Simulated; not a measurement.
The elements of this relaxed trial crystal are hidden behind letters.

```
lattice vectors (Å)
   4.1486    0.0000    0.0000
  -2.0743    3.5928    0.0000
   0.0000    0.0000   10.1738
fractional positions
X 0.3333 0.6667 0.5346
X 0.6667 0.3333 0.2332
X 0.3333 0.6667 0.7668
X 0.6667 0.3333 0.4654
Z 0.0000 0.0000 0.8597
Z 0.0000 0.0000 0.1403
```

Method: DFT PBE, scalar-relativistic, plane waves, PAW. Plane waves to 420 eV, a 12×12×4 mesh through Γ for the 6-atom cell and 0.10 eV Gaussian smearing; no spin polarisation.

* Space group: P-3m1 (No. 164)
* Conventional cell: a = 4.149 Å, c = 10.174 Å
* Volume per atom: 25.27 Å³
* Density: 3.83 g/cm³
* Formation energy: +0.13 eV/atom
* Gap on the 12×12×4 mesh of the 6-atom cell: 0 eV (the bands meet within 0.015 eV)

Energies are uncorrected and count from the elements' standard states at the same level.

Q: X is a p-block element of period 3 and Z is a p-block element of period 5. Which elements are they?

A: X = Si, Z = Sn, so the formula is Si2Sn. Density times volume gives a mean mass of 3.83 × 25.27/1.6605 = 58.3 u per atom, and this set has 58.3 u. Among the elements that the hints allow, noble gases aside, only these give it. Si on its first site is surrounded by 4 Si at 2.36–2.50 Å; around Si on its second site lie 1 Si at 2.36 Å and 3 Sn at 2.57 Å; around Sn lie 3 Si at 2.57 Å and 1 Sn at 2.86 Å.

The zero gap may come from the functional, which often closes small gaps. Symmetry constrained the relaxation, so the result can be a saddle point.

Wall times with 6 atoms in the input, where recorded: PBE single point, 3.3 s; PBE cell relaxation (2 runs), 26 s to 1.7 min each. They ran on one thread of Arm Neoverse V1. Launch command: `dft run input.yaml --threads 1 --pin off --max-ram 2560MiB --backend cpu --events-out ev --progress --plain --runs-dir out`. This isn't a like-for-like benchmark. The hosts were shared, so the times are rough. The program was a development build.
